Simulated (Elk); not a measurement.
# A metal with nuclear charge 37.40 (Rb–Sr)

The nuclei carry fractional charges, and the cell as many electrons: an alchemical model of alloying.

Elk 11.2.3 (with local patches), all-electron APW+lo, PBE, scalar-relativistic bands, R·Kmax = 7.5, lmax = 8, energies extrapolated to zero smearing, Fermi–Dirac smearing of 0.054 eV, spheres of 2.60 bohr, meshes bcc 10×10×10, fcc 10×10×10, hcp 9×9×5; all structures at 76.75 Å³/atom, hcp at c/a = 1.62. For eight real non-magnetic metals such differences agreed with a second LAPW code within 2 meV/atom on the same meshes, but the meshes themselves leave up to 10 meV/atom. N(EF) comes from the interpolated density of states. The volume was set, not relaxed.

```json
{"structure": "bcc", "E − E(bcc, no spin) (meV/atom)": "0.0", "N(EF), interpolated DOS (states/eV/atom)": "1.04"}
{"structure": "fcc", "E − E(bcc, no spin) (meV/atom)": "3.7", "N(EF), interpolated DOS (states/eV/atom)": "1.04"}
{"structure": "hcp", "E − E(bcc, no spin) (meV/atom)": "1.7", "N(EF), interpolated DOS (states/eV/atom)": "?"}
```

(1) Give the missing entry: row "hcp", column "N(EF), interpolated DOS (states/eV/atom)".

## Answers

(1) 0.99.

Timing: 3 timed runs behind this took 12 to 29 s of wall time each, on one thread of Intel Xeon Platinum 8488C (Sapphire Rapids). Launch command: `OMP_NUM_THREADS=1 elk`. The hosts were shared with other jobs, which can slow a run.
